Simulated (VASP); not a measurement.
Set up this calculation in VASP 6.6.1, as the native input.

| Quantity | Value |
| --- | --- |
| Task | work function |
| Functional | PBE |
| Potentials or basis | VASP PAW PBE potentials, release 64 (Mg, Se) |
| Cutoff | 700 eV |
| k mesh | 7 × 7 × 1 |
| Occupations | gaussian, width 0.03 eV |
| Spin | no spin polarisation |
| Dipole correction | yes |
| Further INCAR settings | ALGO = Fast; EDIFF = 1e-07 |

The structure of MgSe lies in POSCAR:

```
MgSe                                    
1.0
    3.8919440500      0.0000000000      0.0000000000
    0.0000000000      3.8919440500      0.0000000000
    0.0000000000      0.0000000000     22.2560600000
  Mg              Se            
     4     4
Direct
     0.0000000000000000    0.0000000000000000    0.3227298596561223
     0.5000000000000000    0.5000000000000000    0.4322361788137464
     0.0000000000000000    0.0000000000000000    0.5677638211862535
     0.5000000000000000    0.5000000000000000    0.6772701403438777
     0.5000000000000000    0.5000000000000000    0.3092385408107099
     0.0000000000000000    0.0000000000000000    0.4408571113860213
     0.5000000000000000    0.5000000000000000    0.5591428886139789
     0.0000000000000000    0.0000000000000000    0.6907614591892900
```

The cell was built by a generator and needn't be a form met in nature.

The input as run:

INCAR

```
SYSTEM = MgSe
ALGO = Fast
DIPOL = 0.5 0.5 0.500
EDIFF = 1E-7
ENCUT = 700
GGA = PE
IDIPOL = 3
ISIF = 2
ISMEAR = 0
KPAR = 2
LASPH = .TRUE.
LCHARG = .TRUE.
LDIPOL = .TRUE.
LREAL = .FALSE.
LVACPOTAV = .TRUE.
LVHAR = .TRUE.
LWAVE = .FALSE.
NELM = 80
PREC = Accurate
SIGMA = 0.03
```

KPOINTS

```
k-points
0
G
  7 7 1
  0 0 0
```

Potentials or basis: VASP PAW PBE potentials, release 64 (Mg, Se).

The run is started by

```bash
$ cat potpaw_PBE.64/Mg/POTCAR potpaw_PBE.64/Se/POTCAR > POTCAR
$ mpirun -np 2 vasp_std > vasp.out
```

It gave:

```
Largest force                          : 0.010 eV/Å
Band gap on the k mesh                 : 2.18 eV, indirect (least direct gap 2.25 eV)
Ionisation potential of the upper face : 5.41 eV
```

Wall time 2 min on 2 MPI ranks on Intel(R) Xeon(R) Platinum 8259CL CPU @ 2.50GHz (Skylake/Cascade Lake), on a shared host, peak memory 0.6 GiB a rank.
